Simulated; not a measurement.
Theory: DFT PBE, scalar-relativistic, plane waves, PAW. All cells share a 420 eV cutoff and Γ-centred k meshes spaced at most about 0.3 Å⁻¹ (about 0.25 or finer for metals, 2π included). Collinear spin in cells that started with moments and kept them past the coarse steps, no spin elsewhere.

Temperature and zero-point effects are left out.

Compare these two cells of Lu₂MnBr, each relaxed at this level.

A. (site moments Mn 3.4 μB)

Space group P4/mmm (No. 123). a = 4.040 Å, b = 4.040 Å, c = 5.876 Å, α = 90.00°, β = 90.00°, γ = 90.00°
| atom | site | symmetry | x | y | z |
| --- | --- | --- | --- | --- | --- |
| Lu | 1c | 4/mmm | 0.5000 | 0.5000 | 0.0000 |
| Lu | 1b | 4/mmm | 0.0000 | 0.0000 | 0.5000 |
| Mn | 1a | 4/mmm | 0.0000 | 0.0000 | 0.0000 |
| Br | 1d | 4/mmm | 0.5000 | 0.5000 | 0.5000 |

B. (site moments Lu -0.2 (×2); Mn 3.1 μB)

Space group P6/mmm (No. 191). a = 5.503 Å, b = 5.503 Å, c = 4.470 Å, α = 90.00°, β = 90.00°, γ = 120.00°
```csv
atom,site,symmetry,x,y,z
Lu,2c,-6m2,0.3333,0.6667,0.0000
Mn,1b,6/mmm,0.0000,0.0000,0.5000
Br,1a,6/mmm,0.0000,0.0000,0.0000
```

**Question.** Which would you expect to be lower, and how large is the difference?

**Answer.** A is lower, by 0.87 eV/atom. A has space group P4/mmm (No. 123), 24.0 Å³/atom and no gap on its mesh; B has space group P6/mmm (No. 191), 29.3 Å³/atom and no gap. Counting Lu or Mn atoms around Br (for each partner element, those within 1.25 times its shortest distance or 1.15 times the sum of covalent radii, where it is the nearest in units of that sum or under 1.3; a plus sign parts groups by distance over the sum of covalent radii), A has Br 6 and B has Br 2+6. The denser one is the lower, and pressure would at first widen the difference. Both come from invented guesses. A third cell relaxed alike, in P-6m2, lies 281 meV/atom below the lower of the two.

No Hubbard U is applied to the 3d shell of Mn. Another magnetic order may lie lower. Cells relaxed within their symmetry can be saddle points.

Timing: 3 of the runs behind this (PBE cell relaxation; inputs of 4 atoms) took 8.2 to 13 min of wall time each, on one thread of Arm Neoverse V1. Launch command: `dft run input.yaml --threads 1 --pin off --max-ram 2560MiB --backend cpu --events-out ev --progress --plain --runs-dir out`. The hosts were shared with other jobs. The program was a development build.
